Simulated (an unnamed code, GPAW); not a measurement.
# Ballistic transport through pyrazine between two Ir chains, from relaxation to T(E)

How well does pyrazine between two Ir chains conduct once its atoms have relaxed, and how much do cheaper levels lose?

Program: GPAW 26.7.0 and the unnamed code. Level of theory: unnamed-code plane waves; relaxation of the junction with the lead ends held; PAW set soft_1, in the first sound run; inputs show where later runs differ. Results are calculated unless marked as measured.

## 1. Set-up

The cell holds 26 atoms: 16 Ir, 2 N, 4 H and 4 C. Its edges and angles: a = 10.631 Å, b = 9.000 Å, c = 41.456 Å, α = 90.0°, β = 90.0°, γ = 90.0°. Regions: left lead, 8 atoms (8 Ir); channel, 10 atoms (2 N, 4 H and 4 C); right lead, 8 atoms (8 Ir). Vacuum lies along a and b. The structure is stacked along c, and the current runs across the ab planes.

## 2. Relaxation

Transmission follows bond lengths closely, so the atoms between the held lead ends are relaxed first, from a slightly shaken start that lets symmetry break.

input.yaml

```yaml
crystal:
  lattice:
    - [10.6314709933, 0.0, 0.0]
    - [0.0, 9.0, 0.0]
    - [0.0, 0.0, 41.4556502857]
  atoms:
    - { symbol: Ir, position: [0.5, 0.5, 0.0277404887] }
    - { symbol: Ir, position: [0.5, 0.5, 0.0832214662] }
    - { symbol: Ir, position: [0.5, 0.5, 0.1387024437] }
    - { symbol: Ir, position: [0.5, 0.5, 0.1941834212] }
    - { symbol: Ir, position: [0.5, 0.5, 0.2496643987] }
    - { symbol: Ir, position: [0.5, 0.5, 0.3051453762] }
    - { symbol: Ir, position: [0.4945678321, 0.4899373492, 0.3614617981] }
    - { symbol: Ir, position: [0.5044098749, 0.5044317246, 0.4157964501] }
    - { symbol: "N", position: [0.4997943229, 0.4990282728, 0.4667891384] }
    - { symbol: H, position: [0.6967643439, 0.5001949834, 0.4701334838] }
    - { symbol: H, position: [0.3095347063, 0.5012480108, 0.4688354892] }
    - { symbol: C, position: [0.3923806939, 0.4985777985, 0.4821409941] }
    - { symbol: C, position: [0.6016352311, 0.5004959945, 0.4825364519] }
    - { symbol: C, position: [0.3937608859, 0.4973328862, 0.5172881652] }
    - { symbol: C, position: [0.6099057673, 0.501274305, 0.515839177] }
    - { symbol: H, position: [0.2999361479, 0.5071401972, 0.5303402757] }
    - { symbol: H, position: [0.7000864689, 0.4992077838, 0.5295256772] }
    - { symbol: "N", position: [0.5000107759, 0.4958890021, 0.5342349844] }
    - { symbol: Ir, position: [0.5046444026, 0.503004253, 0.5861367318] }
    - { symbol: Ir, position: [0.5010464631, 0.5011609938, 0.6387203328] }
    - { symbol: Ir, position: [0.5, 0.5, 0.6948546238] }
    - { symbol: Ir, position: [0.5, 0.5, 0.7503356013] }
    - { symbol: Ir, position: [0.5, 0.5, 0.8058165788] }
    - { symbol: Ir, position: [0.5, 0.5, 0.8612975563] }
    - { symbol: Ir, position: [0.5, 0.5, 0.9167785338] }
    - { symbol: Ir, position: [0.5, 0.5, 0.9722595113] }
kpoints:
  mp_grid: { grid: [1, 1, 2] }
hamiltonian:
  xc: pbe
  pseudopotentials: { kind: paw, paw: { folder: soft_1 } }
scf:
  occupations: { method: fermi_dirac, width: 0.1 }
relax:
  f_tol: 0.03
  max_steps: 80
  constraints: [{ sites: [0, 1, 2, 3, 4, 5, 20, 21, 22, 23, 24, 25] }]
```

The run is started by

```bash
dft run input.yaml --threads 4 --pin off --max-ram 8192MiB --backend cpu --events-out ev --progress --plain --runs-dir out
```

Numbers of over 12 decimals in the logs are rounded to 6 here.

Log:

```text
Engine: dft, aarch64-unknown-linux-gnu
Pseudopotentials: kind: paw
Pseudopotential: Ir, paw, valence charge 17, recommended cutoff 420 eV (normal), soft_1/Ir.paw
Pseudopotential: N, paw, valence charge 5, recommended cutoff 420 eV (normal), soft_1/N.paw
Pseudopotential: H, paw, valence charge 1, recommended cutoff 420 eV (normal), soft_1/H.paw
Pseudopotential: C, paw, valence charge 4, recommended cutoff 420 eV (normal), soft_1/C.paw
Functional definition: PBE
  parameter kappa = 0.804
  parameter beta = 0.066725
  exchange = pbe_x(kappa = kappa, mu = beta*pi^2/3)
  correlation = pbe_c(beta = beta)
Crystal: 26 atoms, lattice volume = 3966.611 Å³
Basis set: ecut = 420 eV, 77527 PW (Γ), exchange–correlation on 144×128×576 points (8 copies of the dense FFT grid, shifted against one another)
Bands: 182, of which v1, the nominal top of the filled ones, is band 151 counted from 1 (150 counted from 0)
Symmetry: 1 space group operations
Space group: P1 (ITA 1), of the structure as read, at distance tolerance 1.6e-4 Å
k-points: 2
Non-local potential: Ir, projectors of the file, l = 0: 3, l = 1: 2, l = 2: 2, l = 3: 1
Non-local potential: N, projectors of the file, l = 0: 2, l = 1: 2, l = 2: 1
Non-local potential: H, projectors of the file, l = 0: 2, l = 1: 1
Non-local potential: C, projectors of the file, l = 0: 2, l = 1: 2, l = 2: 1
PAW form: soft (Blöchl's): semilocal exchange-correlation on the pseudo side does not see the compensation charge
PAW one-centre angular grid: Ir, 590 points (default); XC on 64 Gauss nodes
PAW one-centre angular grid: N, 110 points (default); XC on 64 Gauss nodes
PAW one-centre angular grid: H, 110 points (default); XC on 64 Gauss nodes
PAW one-centre angular grid: C, 110 points (default); XC on 64 Gauss nodes
Initial density: superposition of atomic densities (neutral atoms: chi_scale 0, normalization atom)
Initial wavefunctions: pseudopotential atomic-orbital guess
Functional: x = pbe(κ = 0.804, μ = 0.219515), c = pbe(β = 0.066725)
SCF iter   1: F=—  HF=-192770.090014 eV  |F-HF|=—  |Δ(HF+E_count)|=         —  Δρ=2.69e-2  dr2=2.67e1  ethr=3.10e-3  ⟨swp⟩=6.0  Hψ=1371  notcnv=0  defer=1
preconditioner: auto → LDOS  [metal: Δε(μ)=0.108 eV  Ē_g=4.818 eV  σ=0.100 eV  W_gap=0.26  n_scr=372 (ndim 8)  ℏωp=7.6 eV  f_vac=0.768  D(μ)=45.78/eV (n_scr^D=198)  β→1.0]
SCF iter   2: F=—  HF=-192763.119166 eV  |F-HF|=—  |Δ(HF+E_count)|=    6.97e0  Δρ=1.36e-2  dr2=8.61e0  ethr=3.10e-3  ⟨swp⟩=4.5  Hψ=1002  notcnv=0  defer=5
SCF iter   3: F=—  HF=-192762.481107 eV  |F-HF|=—  |Δ(HF+E_count)|=   6.38e-1  Δρ=5.38e-3  dr2=1.60e0  ethr=2.85e-3  ⟨swp⟩=2.5  Hψ=652  notcnv=0  defer=7
SCF iter   4: F=—  HF=-192762.264171 eV  |F-HF|=—  |Δ(HF+E_count)|=   2.17e-1  Δρ=1.38e-3  dr2=1.09e-1  ethr=5.29e-4  ⟨swp⟩=2.0  Hψ=660  notcnv=0  defer=7
SCF iter   5: F=—  HF=-192762.254950 eV  |F-HF|=—  |Δ(HF+E_count)|=   9.22e-3  Δρ=6.52e-4  dr2=3.02e-2  ethr=3.61e-5  ⟨swp⟩=2.0  Hψ=530  notcnv=0  defer=7
SCF iter   6: F=—  HF=-192762.253483 eV  |F-HF|=—  |Δ(HF+E_count)|=   1.47e-3  Δρ=2.95e-4  dr2=4.70e-3  ethr=1.00e-5  ⟨swp⟩=2.0  Hψ=512  notcnv=0  defer=7
SCF iter   7: F=—  HF=-192762.254960 eV  |F-HF|=—  |Δ(HF+E_count)|=   1.48e-3  Δρ=1.36e-4  dr2=1.52e-3  ethr=1.56e-6  ⟨swp⟩=2.5  Hψ=524  notcnv=0  defer=7
SCF iter   8: F=—  HF=-192762.255016 eV  |F-HF|=—  |Δ(HF+E_count)|=   5.60e-5  Δρ=7.49e-5  dr2=5.75e-4  ethr=5.02e-7  ⟨swp⟩=1.5  Hψ=359  notcnv=0  defer=7
SCF iter   9: F=—  HF=-192762.255007 eV  |F-HF|=—  |Δ(HF+E_count)|=   8.66e-6  Δρ=4.00e-5  dr2=1.55e-4  ethr=1.90e-7  ⟨swp⟩=1.5  Hψ=385  notcnv=0  defer=7
SCF iter  10: F=—  HF=-192762.255004 eV  |F-HF|=—  |Δ(HF+E_count)|=   3.49e-6  Δρ=1.81e-5  dr2=2.53e-5  ethr=5.14e-8  ⟨swp⟩=1.5  Hψ=369  notcnv=0  defer=7
SCF iter  11: F=-192762.255015 eV  HF=-192762.255014 eV  |F-HF|=9.91e-7  |Δ(HF+E_count)|=   9.74e-6  Δρ=8.38e-6  dr2=4.68e-6  ethr=7.45e-9  ⟨swp⟩=4.0  Hψ=1083  notcnv=0
SCF 1 converged in 11 iterations: F = -192762.255015 eV  dr2 = 4.68e-6
  greatest PAW one-centre occupation: 1.000 electrons in one spin orbital (limit 2), on the Ir atom at site 19 (counted from 0), in its partial waves of l = 0
relax step   1: F+E_penalty+E_count = -192762.25501455 eV  Δ(F+E_penalty+E_count) = +0.000e0 eV  max|allowed force component| = 6.376e0 eV/Å  Δτ_max = 0.0000 Å  (11 SCF iters, dr2 threshold 2.25e-5 eV, accepted)
Initial density: handed on by an earlier stage of this run
Initial wavefunctions: those handed on with the density
iter 1 solved again at ethr=8.18e-4 eV; its pass at ethr=3.10e-3 eV (dr2=2.47e0 eV) is discarded
SCF iter   1: F=—  HF=-192763.064557 eV  |F-HF|=—  |Δ(HF+E_count)|=         —  Δρ=4.85e-3  dr2=2.59e0  ethr=8.18e-4  ⟨swp⟩=1.0  Hψ=1185  notcnv=0  defer=3
preconditioner: auto → LDOS  [metal: Δε(μ)=0.023 eV  Ē_g=4.595 eV  σ=0.100 eV  W_gap=0.06  n_scr=372 (ndim 8)  ℏωp=7.7 eV  f_vac=0.786  D(μ)=56.22/eV (n_scr^D=288)  β→1.0]
SCF iter   2: F=—  HF=-192763.005129 eV  |F-HF|=—  |Δ(HF+E_count)|=   5.94e-2  Δρ=2.37e-3  dr2=3.03e-1  ethr=8.18e-4  ⟨swp⟩=2.0  Hψ=594  notcnv=0  defer=3
SCF iter   3: F=—  HF=-192762.955859 eV  |F-HF|=—  |Δ(HF+E_count)|=   4.93e-2  Δρ=1.15e-3  dr2=1.05e-1  ethr=1.00e-4  ⟨swp⟩=2.0  Hψ=688  notcnv=0  defer=3
SCF iter   4: F=—  HF=-192762.939315 eV  |F-HF|=—  |Δ(HF+E_count)|=   1.65e-2  Δρ=3.95e-4  dr2=1.80e-2  ethr=3.49e-5  ⟨swp⟩=2.0  Hψ=492  notcnv=0  defer=3
SCF iter   5: F=—  HF=-192762.940448 eV  |F-HF|=—  |Δ(HF+E_count)|=   1.13e-3  Δρ=1.95e-4  dr2=4.17e-3  ethr=5.95e-6  ⟨swp⟩=2.0  Hψ=363  notcnv=0  defer=3
SCF iter   6: F=—  HF=-192762.940449 eV  |F-HF|=—  |Δ(HF+E_count)|=   1.02e-6  Δρ=1.11e-4  dr2=1.29e-3  ethr=1.38e-6  ⟨swp⟩=2.0  Hψ=416  notcnv=0  defer=3
SCF iter   7: F=—  HF=-192762.940417 eV  |F-HF|=—  |Δ(HF+E_count)|=   3.22e-5  Δρ=5.02e-5  dr2=1.93e-4  ethr=4.28e-7  ⟨swp⟩=2.0  Hψ=376  notcnv=0  defer=3
SCF iter   8: F=-192762.940391 eV  HF=-192762.940423 eV  |F-HF|=3.23e-5  |Δ(HF+E_count)|=   6.79e-6  Δρ=2.30e-5  dr2=5.15e-5  ethr=3.31e-8  ⟨swp⟩=3.0  Hψ=1210  notcnv=0
SCF 2 converged in 8 iterations: F = -192762.940391 eV  dr2 = 5.15e-5
  greatest PAW one-centre occupation: 1.000 electrons in one spin orbital (limit 2), on the Ir atom at site 6 (counted from 0), in its partial waves of l = 0
relax step   2: F+E_penalty+E_count = -192762.94039096 eV  Δ(F+E_penalty+E_count) = -6.854e-1 eV  max|allowed force component| = 2.344e0 eV/Å  Δτ_max = 0.1181 Å  (8 SCF iters, dr2 threshold 1.00e-4 eV, accepted)
iter 1 solved again at ethr=1.23e-4 eV; its pass at ethr=3.10e-3 eV (dr2=3.71e-1 eV) is discarded
[...]
relax step   6: F+E_penalty+E_count = -192763.71570376 eV  Δ(F+E_penalty+E_count) = -7.271e-2 eV  max|allowed force component| = 3.858e-1 eV/Å  Δτ_max = 0.2000 Å  (8 SCF iters, dr2 threshold 7.34e-5 eV, accepted)
relax step   7: F+E_penalty+E_count = -192763.74685866 eV  Δ(F+E_penalty+E_count) = -3.115e-2 eV  max|allowed force component| = 2.643e-1 eV/Å  Δτ_max = 0.1944 Å  (8 SCF iters, dr2 threshold 8.33e-5 eV, accepted)
relax step   8: F+E_penalty+E_count = -192763.77352500 eV  Δ(F+E_penalty+E_count) = -2.667e-2 eV  max|allowed force component| = 2.238e-1 eV/Å  Δτ_max = 0.2000 Å  (8 SCF iters, dr2 threshold 3.28e-5 eV, accepted)
relax step   9: F+E_penalty+E_count = -192763.78730548 eV  Δ(F+E_penalty+E_count) = -1.378e-2 eV  max|allowed force component| = 2.254e-1 eV/Å  Δτ_max = 0.1166 Å  (8 SCF iters, dr2 threshold 2.35e-5 eV, accepted)
relax step  10: F+E_penalty+E_count = -192763.79775445 eV  Δ(F+E_penalty+E_count) = -1.045e-2 eV  max|allowed force component| = 6.176e-2 eV/Å  Δτ_max = 0.1000 Å  (7 SCF iters, dr2 threshold 3.64e-5 eV, accepted)
relax step  11: F+E_penalty+E_count = -192763.80008125 eV  Δ(F+E_penalty+E_count) = -2.327e-3 eV  max|allowed force component| = 1.228e-1 eV/Å  Δτ_max = 0.1082 Å  (11 SCF iters, accepted)
relax step  12: F+E_penalty+E_count = -192763.80192145 eV  Δ(F+E_penalty+E_count) = -1.840e-3 eV  max|allowed force component| = 6.848e-2 eV/Å  Δτ_max = 0.0283 Å  (8 SCF iters, dr2 threshold 1.13e-6 eV, accepted)
relax step  13: F+E_penalty+E_count = -192763.80283143 eV  Δ(F+E_penalty+E_count) = -9.100e-4 eV  max|allowed force component| = 7.989e-3 eV/Å  Δτ_max = 0.0243 Å  (7 SCF iters, dr2 threshold 1.46e-6 eV, accepted)
relax step  14: F+E_penalty+E_count = -192763.80283200 eV  Δ(F+E_penalty+E_count) = -5.723e-7 eV  max|allowed force component| = 7.935e-3 eV/Å  Δτ_max = 0.0000 Å  (4 SCF iters, accepted)
SCF iter   1: F=—  HF=-192763.810443 eV  |F-HF|=—  |Δ(HF+E_count)|=         —  Δρ=1.36e-3  dr2=4.66e-2  ethr=3.98e-4  ⟨swp⟩=4.0  Hψ=713  notcnv=0  defer=8
preconditioner: auto → LDOS  [metal: Δε(μ)=0.030 eV  Ē_g=4.498 eV  σ=0.100 eV  W_gap=0.07  n_scr=372 (ndim 8)  ℏωp=7.7 eV  f_vac=0.785  D(μ)=53.22/eV (n_scr^D=264)  β→1.0]
SCF iter   2: F=—  HF=-192763.804824 eV  |F-HF|=—  |Δ(HF+E_count)|=   5.62e-3  Δρ=4.62e-4  dr2=1.03e-2  ethr=1.54e-5  ⟨swp⟩=3.0  Hψ=681  notcnv=0  defer=8
SCF iter   3: F=—  HF=-192763.802038 eV  |F-HF|=—  |Δ(HF+E_count)|=   2.79e-3  Δρ=1.53e-4  dr2=1.71e-3  ethr=3.41e-6  ⟨swp⟩=3.0  Hψ=606  notcnv=0  defer=8
SCF iter   4: F=—  HF=-192763.801902 eV  |F-HF|=—  |Δ(HF+E_count)|=   1.36e-4  Δρ=6.09e-5  dr2=2.49e-4  ethr=5.66e-7  ⟨swp⟩=2.0  Hψ=515  notcnv=0  defer=8
SCF iter   5: F=—  HF=-192763.801897 eV  |F-HF|=—  |Δ(HF+E_count)|=   4.70e-6  Δρ=3.47e-5  dr2=1.14e-4  ethr=8.24e-8  ⟨swp⟩=2.0  Hψ=519  notcnv=0  defer=8
SCF iter   6: F=—  HF=-192763.801890 eV  |F-HF|=—  |Δ(HF+E_count)|=   7.79e-6  Δρ=1.32e-5  dr2=1.47e-5  ethr=3.77e-8  ⟨swp⟩=1.0  Hψ=356  notcnv=0  defer=8
SCF iter   7: F=—  HF=-192763.803164 eV  |F-HF|=—  |Δ(HF+E_count)|=   1.27e-3  Δρ=4.66e-6  dr2=1.00e-6  ethr=4.87e-9  ⟨swp⟩=2.0  Hψ=459  notcnv=0  defer=8
SCF iter   8: F=—  HF=-192763.803164 eV  |F-HF|=—  |Δ(HF+E_count)|=   3.99e-7  Δρ=1.74e-6  dr2=1.56e-7  ethr=3.32e-10  ⟨swp⟩=2.0  Hψ=544  notcnv=0  defer=8
SCF iter   9: F=-192763.803164 eV  HF=-192763.803164 eV  |F-HF|=1.82e-8  |Δ(HF+E_count)|=   1.32e-7  Δρ=7.97e-7  dr2=4.60e-8  ethr=3.31e-11  ⟨swp⟩=4.0  Hψ=1139  notcnv=0
SCF 15 converged in 9 iterations: F = -192763.803164 eV  dr2 = 4.60e-8
relax step  15: F+E_penalty+E_count = -192763.80316437 eV  Δ(F+E_penalty+E_count) = -3.324e-4 eV  max|allowed force component| = 1.628e-2 eV/Å  Δτ_max = 0.0355 Å  (9 SCF iters, accepted)
SCF converged after 9 iterations
Free energy (F): -192763.803164 eV
Harris-Foulkes:  -192763.803164 eV  (|F-HF|=1.82e-8)
Internal energy: -192762.121161 eV  (E = F + TS)
E sigma→0 (E₀):  -192762.962162 eV
Entropy (-TS):   -1.682004 eV (-64.692 meV/atom)
Fermi energy:    -3.482518 eV
--- Per-component energies (eV) ---
  E_band       = -9182.800660
  E_kinetic    = 9258.789319
  E_local      = -95626.941996  (includes V_loc(G=0)·N_el)
  E_nonlocal   = 3249.626884
  E_hartree    = 41478.308300
  E_xc         = -3952.050761
  E_vxc        = -4429.691056  (∫ρ·V_xc dr)
  E_paw        = -148917.075690  (= ΣΔE_a)
  E_vpaw       = -4591.201012  (= ΣTr[D̂ρ^β])
  E_aug_tail   = 0.003295  (compensation charges beyond the density's cutoff)
  E_ewald      = 1747.219488
  E_smearing   = -1.682004  (= −TS)
  E_closure    = -0.000000  (closes the sum)
  Σ components = -192763.803164   (vs F -192763.803164, Δ=0.00e0)
--- Forces (eV/Å), atoms counted from 1 ---
  atom   1  Ir     0.01594558     0.00197839    -0.01387619
  atom   2  Ir     0.00825212     0.00155089    -0.03644504
  atom   3  Ir    -0.00552723    -0.00079764    -0.03147796
  atom   4  Ir     0.00363491     0.00038579     0.17655775
  atom   5  Ir    -0.46170579    -0.05994698     0.03651402
  atom   6  Ir     0.44339046     0.05195742     1.10718511
  atom   7  Ir    -0.00805730    -0.00106414    -0.00635632
  atom   8  Ir     0.00281517     0.00076169     0.01628058
  atom   9  N     -0.00836233     0.00028841     0.01194554
  atom  10  H      0.00311757     0.00222081     0.00579312
  atom  11  H      0.00429436    -0.00003989    -0.00366272
  atom  12  C      0.00570887     0.00055013    -0.01110750
  atom  13  C     -0.00084744     0.00215806    -0.00262983
  atom  14  C      0.00314425    -0.00010951     0.00753700
  atom  15  C     -0.00607929     0.00136279     0.00009005
  atom  16  H      0.00257055     0.00009621     0.00352649
  atom  17  H      0.00514375     0.00128991    -0.00720364
  atom  18  N     -0.00752692     0.00153799    -0.00484786
  atom  19  Ir     0.00277574     0.00045023    -0.00509632
  atom  20  Ir    -0.00325333     0.00066884     0.00402438
  atom  21  Ir     0.43965862     0.05542862    -1.11077930
  atom  22  Ir    -0.46151188    -0.06366535    -0.04175589
  atom  23  Ir     0.00392075     0.00028337    -0.17695456
  atom  24  Ir    -0.00579979    -0.00039077     0.03300657
  atom  25  Ir     0.00846706     0.00095276     0.03598101
  atom  26  Ir     0.01575387     0.00209747     0.01376295
  max |Σ_I F_I| component: 7.76e-5 eV/Å
--- Relaxed structure (15 steps of the walk, 15 accepted, 0 SCFs on fresh bases) ---
  F+E_penalty+E_count = -192763.80316437 eV   max|allowed force component| = 1.628e-2 eV/Å
  atoms:
    - { symbol: Ir, position: [0.5, 0.5, 0.0277404887] }
    - { symbol: Ir, position: [0.5, 0.5, 0.083221] }
    - { symbol: Ir, position: [0.5, 0.5, 0.1387024437] }
    - { symbol: Ir, position: [0.5, 0.5, 0.194183] }
    - { symbol: Ir, position: [0.5, 0.5, 0.2496643987] }
    - { symbol: Ir, position: [0.5, 0.5, 0.3051453762] }
    - { symbol: Ir, position: [0.409163, 0.486173, 0.357258] }
    - { symbol: Ir, position: [0.476123, 0.494254, 0.409834] }
    - { symbol: N, position: [0.459828, 0.491482, 0.464597] }
    - { symbol: H, position: [0.655625, 0.506750, 0.470445] }
    - { symbol: H, position: [0.264229, 0.475791, 0.470402] }
    - { symbol: C, position: [0.353365, 0.482843, 0.483255] }
    - { symbol: C, position: [0.566284, 0.499731, 0.483246] }
    - { symbol: C, position: [0.353392, 0.482808, 0.516903] }
    - { symbol: C, position: [0.566341, 0.499734, 0.516883] }
    - { symbol: H, position: [0.264305, 0.475712, 0.529774] }
    - { symbol: H, position: [0.655680, 0.506798, 0.529681] }
    - { symbol: N, position: [0.459900, 0.491434, 0.535545] }
    - { symbol: Ir, position: [0.476306, 0.494212, 0.590147] }
    - { symbol: Ir, position: [0.409184, 0.485281, 0.642731] }
    - { symbol: Ir, position: [0.5, 0.5, 0.6948546238] }
    - { symbol: Ir, position: [0.5, 0.5, 0.7503356013] }
    - { symbol: Ir, position: [0.5, 0.5, 0.8058165788] }
    - { symbol: Ir, position: [0.5, 0.5, 0.861298] }
    - { symbol: Ir, position: [0.5, 0.5, 0.916779] }
    - { symbol: Ir, position: [0.5, 0.5, 0.9722595113] }
```

Run time: 6.1 min. Hardware: 4 threads of Arm Neoverse V1, shared host; peak memory 6.2 GiB.

Relaxation path:

```
step  energy less that of the first step (eV)  largest force component (eV/Å)
   1                                   0.0000                          6.3761
   2                                  -0.6854                          2.3444
   3                                  -1.0016                          1.2211
   4                                  -1.2474                          0.6649
   5                                  -1.3880                          0.4974
   6                                  -1.4607                          0.3858
   7                                  -1.4918                          0.2643
   8                                  -1.5185                          0.2238
   9                                  -1.5323                          0.2254
  10                                  -1.5427                          0.0618
  11                                  -1.5451                          0.1228
  12                                  -1.5469                          0.0685
  13                                  -1.5478                          0.0080
  14                                  -1.5478                          0.0079
  15                                  -1.5481                          0.0163
```

The atoms that moved most (Å):

```
atom      dx      dy      dz  length
Ir20  -0.977  -0.143   0.166   1.001
 Ir7  -0.908  -0.034  -0.174   0.925
 H11  -0.482  -0.229   0.065   0.537
 H17  -0.472   0.068   0.006   0.477
 H16  -0.379  -0.283  -0.023   0.473
 C15  -0.463  -0.014   0.043   0.465
 C14  -0.429  -0.131  -0.016   0.449
 H10  -0.437   0.059   0.013   0.442
```

Final coordinates:

```cif
data_structure
_symmetry_space_group_name_H-M 'P 1'
_symmetry_Int_Tables_number 1
_cell_length_a 10.6315
_cell_length_b 9.0000
_cell_length_c 41.4557
_cell_angle_alpha 90.000
_cell_angle_beta 90.000
_cell_angle_gamma 90.000
_cell_volume 3966.61
loop_
_atom_site_label
_atom_site_type_symbol
_atom_site_fract_x
_atom_site_fract_y
_atom_site_fract_z
_atom_site_occupancy
Ir1 Ir 0.50000 0.50000 0.02774 1
Ir2 Ir 0.50000 0.50000 0.08322 1
Ir3 Ir 0.50000 0.50000 0.13870 1
Ir4 Ir 0.50000 0.50000 0.19418 1
Ir5 Ir 0.50000 0.50000 0.24966 1
Ir6 Ir 0.50000 0.50000 0.30515 1
Ir7 Ir 0.40916 0.48617 0.35726 1
Ir8 Ir 0.47612 0.49425 0.40983 1
N9 N 0.45983 0.49148 0.46460 1
H10 H 0.65562 0.50675 0.47044 1
H11 H 0.26423 0.47579 0.47040 1
C12 C 0.35336 0.48284 0.48326 1
C13 C 0.56628 0.49973 0.48325 1
C14 C 0.35339 0.48281 0.51690 1
C15 C 0.56634 0.49973 0.51688 1
H16 H 0.26431 0.47571 0.52977 1
H17 H 0.65568 0.50680 0.52968 1
N18 N 0.45990 0.49143 0.53554 1
Ir19 Ir 0.47631 0.49421 0.59015 1
Ir20 Ir 0.40918 0.48528 0.64273 1
Ir21 Ir 0.50000 0.50000 0.69485 1
Ir22 Ir 0.50000 0.50000 0.75034 1
Ir23 Ir 0.50000 0.50000 0.80582 1
Ir24 Ir 0.50000 0.50000 0.86130 1
Ir25 Ir 0.50000 0.50000 0.91678 1
Ir26 Ir 0.50000 0.50000 0.97226 1
```

This step gave:

| Quantity | Value |
| --- | --- |
| free energy | -192763.8032 eV |
| smearing term TS | 1.682 eV |
| symmetry operations | 1 |

The relaxation lowered the energy of the cell by 1.55 eV.

[end of part 1 of 4]

[Logs are printed without paths, hosts, clocks, repeated set-up lines and the standing remarks that a program may print on its own settings, such as how far it seeks lower states.]

[Hosts, paths, dates, database ids (printed as entryN), source tags and the programs' standing remarks are cut or masked in the printed files.]
